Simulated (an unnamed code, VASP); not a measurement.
# Two plane-wave programs on BPH

```
B P H
1.0
     3.20598    0.00000    0.00000
    -1.60299    2.77646    0.00000
     0.00000    0.00000   15.50000
B P H
1 1 1
Direct
  0.33333 0.66667 0.25806
  0.66667 0.33333 0.25806
  0.00000 0.00000 0.21699
```

Alike in both runs: task relaxation of the atoms; functional PBE; dispersion D3(BJ); k mesh 9 × 9 × 1; occupations gaussian, width 0.05 eV; collinear spin.

```csv
,VASP,unnamed code
version,VASP 6.6.1,unnamed code
potentials or method,"VASP PAW PBE potentials, release 64 (B, P, H)","scalar-relativistic, plane waves, PAW"
plane-wave cutoff (eV),520,420
valence electrons in the cell,9,9
```

VASP gave:

| Property | Result |
| --- | --- |
| gap on the k mesh at the Fermi level, each at its own relaxed structure (eV) | none |
| net moment per atom (μB) | 0.01 |
| energy change over the relaxation (meV/atom) | -126 |
| work function, face that differs most (eV) | 4.80 |

**Question.** Estimate the unnamed code's values.

**Answer.** gap on the k mesh at the Fermi level, each at its own relaxed structure (eV): none; net moment per atom (μB): 0.01; energy change over the relaxation (meV/atom): -127; work function, face that differs most (eV): 4.81.

A gap of «none» marks a metal or a gap that the smearing closes. The unnamed code warned: «seeded_moment_not_kept».
